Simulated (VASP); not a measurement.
# Au: formation energy: vacancy of Au

Au, defect, 63 atoms in the cell. PBE, supercell with a point defect; PAW potentials Au (PBE set).

Defect: vacancy of Au; Atoms relaxed: yes.

## Input

INCAR.step1:
```
  PREC = Accurate
  ENCUT = 350
  EDIFF = 1E-7
  ISMEAR = 1
  SIGMA = 0.15
  ALGO = Normal
  LREAL = False
  LASPH = True
  NELM = 100
  LWAVE = False
  LCHARG = False
  IBRION = 2
  NSW = 30
  ISIF = 3
  EDIFFG = -0.005
  KPAR = 4
```

INCAR.step2:
```
  PREC = Accurate
  ENCUT = 230
  EDIFF = 1E-6
  ISMEAR = 1
  SIGMA = 0.15
  ALGO = Normal
  LREAL = False
  LASPH = True
  NELM = 100
  LWAVE = False
  LCHARG = False
  ISYM = 2
  KPAR = 2
  NCORE = 2
```

INCAR.step3, as INCAR.step2 but for:
```
- EDIFF = 1E-6
- ISYM = 2
+ EDIFF = 1E-5
+ ISYM = 0
+ IBRION = 2
+ NSW = 60
+ EDIFFG = -0.1
+ POTIM = 0.4
```

KPOINTS.step1:
```
k-points
0
Gamma
  14 14 14
```

KPOINTS.step2:
```
Automatic mesh
0
Gamma
  3 3 3
  0 0 0
```

POSCAR.step1:
```
Au
1.0
    0.0000000000      2.0350000000      2.0350000000
    2.0350000000      0.0000000000      2.0350000000
    2.0350000000      2.0350000000      0.0000000000
Au
1
Direct
    0.0000000000      0.0000000000      0.0000000000
```

POSCAR.step2:
```
Au
1.0
    0.0000000000      8.2951114741      8.2951114741
    8.2951114741      0.0000000000      8.2951114741
    8.2951114741      8.2951114741      0.0000000000
Au
64
Direct
    0.0000000000      0.0000000000      0.0000000000
    0.0000000000      0.0000000000      0.2500000000
    0.0000000000      0.0000000000      0.5000000000
    0.0000000000      0.0000000000      0.7500000000
    0.0000000000      0.2500000000      0.0000000000
    0.0000000000      0.2500000000      0.2500000000
    0.0000000000      0.2500000000      0.5000000000
    0.0000000000      0.2500000000      0.7500000000
    0.0000000000      0.5000000000      0.0000000000
    0.0000000000      0.5000000000      0.2500000000
    0.0000000000      0.5000000000      0.5000000000
    0.0000000000      0.5000000000      0.7500000000
    0.0000000000      0.7500000000      0.0000000000
    0.0000000000      0.7500000000      0.2500000000
    0.0000000000      0.7500000000      0.5000000000
    0.0000000000      0.7500000000      0.7500000000
    0.2500000000      0.0000000000      0.0000000000
    0.2500000000      0.0000000000      0.2500000000
    0.2500000000      0.0000000000      0.5000000000
    0.2500000000      0.0000000000      0.7500000000
    0.2500000000      0.2500000000      0.0000000000
    0.2500000000      0.2500000000      0.2500000000
    0.2500000000      0.2500000000      0.5000000000
    0.2500000000      0.2500000000      0.7500000000
    0.2500000000      0.5000000000      0.0000000000
    0.2500000000      0.5000000000      0.2500000000
    0.2500000000      0.5000000000      0.5000000000
    0.2500000000      0.5000000000      0.7500000000
    0.2500000000      0.7500000000      0.0000000000
    0.2500000000      0.7500000000      0.2500000000
    0.2500000000      0.7500000000      0.5000000000
    0.2500000000      0.7500000000      0.7500000000
    0.5000000000      0.0000000000      0.0000000000
    0.5000000000      0.0000000000      0.2500000000
    0.5000000000      0.0000000000      0.5000000000
    0.5000000000      0.0000000000      0.7500000000
    0.5000000000      0.2500000000      0.0000000000
    0.5000000000      0.2500000000      0.2500000000
    0.5000000000      0.2500000000      0.5000000000
    0.5000000000      0.2500000000      0.7500000000
    0.5000000000      0.5000000000      0.0000000000
    0.5000000000      0.5000000000      0.2500000000
    0.5000000000      0.5000000000      0.5000000000
    0.5000000000      0.5000000000      0.7500000000
    0.5000000000      0.7500000000      0.0000000000
    0.5000000000      0.7500000000      0.2500000000
    0.5000000000      0.7500000000      0.5000000000
    0.5000000000      0.7500000000      0.7500000000
    0.7500000000      0.0000000000      0.0000000000
    0.7500000000      0.0000000000      0.2500000000
    0.7500000000      0.0000000000      0.5000000000
    0.7500000000      0.0000000000      0.7500000000
    0.7500000000      0.2500000000      0.0000000000
    0.7500000000      0.2500000000      0.2500000000
    0.7500000000      0.2500000000      0.5000000000
    0.7500000000      0.2500000000      0.7500000000
    0.7500000000      0.5000000000      0.0000000000
    0.7500000000      0.5000000000      0.2500000000
    0.7500000000      0.5000000000      0.5000000000
    0.7500000000      0.5000000000      0.7500000000
    0.7500000000      0.7500000000      0.0000000000
    0.7500000000      0.7500000000      0.2500000000
    0.7500000000      0.7500000000      0.5000000000
    0.7500000000      0.7500000000      0.7500000000
```

POSCAR.step3:
```
Au
1.0
    0.0000000000      8.2951114741      8.2951114741
    8.2951114741      0.0000000000      8.2951114741
    8.2951114741      8.2951114741      0.0000000000
Au
63
Direct
    0.0009222300      0.0021639250      0.2484388400
    0.0000000000      0.0000000000      0.5000000000
    0.9993309310      0.0024170860      0.7480892360
    0.9974442780      0.2491681850      0.0071246780
    0.0000000000      0.2500000000      0.2500000000
    0.0000000000      0.2500000000      0.5000000000
    0.0016515750      0.2485533650      0.7453466570
    0.0000000000      0.5000000000      0.0000000000
    0.0000000000      0.5000000000      0.2500000000
    0.0000000000      0.5000000000      0.5000000000
    0.0000000000      0.5000000000      0.7500000000
    0.0020735100      0.7419229540      0.9968656240
    0.9996865620      0.7487824150      0.2476853840
    0.0000000000      0.7500000000      0.5000000000
    0.0000000000      0.7500000000      0.7500000000
    0.2512115570      0.9981736230      0.0038155000
    0.2500000000      0.0000000000      0.2500000000
    0.2500000000      0.0000000000      0.5000000000
    0.2459494220      0.0057503750      0.7508438710
    0.2500000000      0.2500000000      0.0000000000
    0.2500000000      0.2500000000      0.2500000000
    0.2500000000      0.2500000000      0.5000000000
    0.2500000000      0.2500000000      0.7500000000
    0.2500000000      0.5000000000      0.0000000000
    0.2500000000      0.5000000000      0.2500000000
    0.2500000000      0.5000000000      0.5000000000
    0.2500000000      0.5000000000      0.7500000000
    0.2462628590      0.7501567190      0.0041952420
    0.2500000000      0.7500000000      0.2500000000
    0.2500000000      0.7500000000      0.5000000000
    0.2500000000      0.7500000000      0.7500000000
    0.5000000000      0.0000000000      0.0000000000
    0.5000000000      0.0000000000      0.2500000000
    0.5000000000      0.0000000000      0.5000000000
    0.5000000000      0.0000000000      0.7500000000
    0.5000000000      0.2500000000      0.0000000000
    0.5000000000      0.2500000000      0.2500000000
    0.5000000000      0.2500000000      0.5000000000
    0.5000000000      0.2500000000      0.7500000000
    0.5000000000      0.5000000000      0.0000000000
    0.5000000000      0.5000000000      0.2500000000
    0.5000000000      0.5000000000      0.5000000000
    0.5000000000      0.5000000000      0.7500000000
    0.5000000000      0.7500000000      0.0000000000
    0.5000000000      0.7500000000      0.2500000000
    0.5000000000      0.7500000000      0.5000000000
    0.5000000000      0.7500000000      0.7500000000
    0.7516515750      0.9994092910      0.9961423060
    0.7515430780      0.9976853840      0.2474442780
    0.7500000000      0.0000000000      0.5000000000
    0.7500000000      0.0000000000      0.7500000000
    0.7500723320      0.2516395200      0.0009644230
    0.7500000000      0.2500000000      0.2500000000
    0.7500000000      0.2500000000      0.5000000000
    0.7500000000      0.2500000000      0.7500000000
    0.7500000000      0.5000000000      0.0000000000
    0.7500000000      0.5000000000      0.2500000000
    0.7500000000      0.5000000000      0.5000000000
    0.7500000000      0.5000000000      0.7500000000
    0.7500000000      0.7500000000      0.0000000000
    0.7500000000      0.7500000000      0.2500000000
    0.7500000000      0.7500000000      0.5000000000
    0.7500000000      0.7500000000      0.7500000000
```

Commands (each step's output is kept before the next begins):
```
cat potpaw_PBE.64/Au/POTCAR > POTCAR
cp INCAR.step1 INCAR
cp KPOINTS.step1 KPOINTS
cp POSCAR.step1 POSCAR
mpirun -np 4 vasp_std > vasp.out
rm WAVECAR CHG
cp INCAR.step2 INCAR
cp KPOINTS.step2 KPOINTS
cp POSCAR.step2 POSCAR
mpirun -np 4 vasp_std > vasp.out
rm WAVECAR CHG
cp INCAR.step3 INCAR
cp POSCAR.step3 POSCAR
mpirun -np 4 vasp_std > vasp.out
```

## Result

- Formation energy (eV): 0.41
- Pressure added in the cell (GPa): -0.8

Elements' reference energies:

| Element | eV/atom |
|---|---|
| Au | -3.207 |

Supercell on the primitive cell's vectors: (4 0 0), (0 4 0), (0 0 4).

VASP 6.6.1 took 4015 s on 4 cores (Intel Xeon Platinum 8375C @ 2.90GHz (Ice Lake)), a shared host.
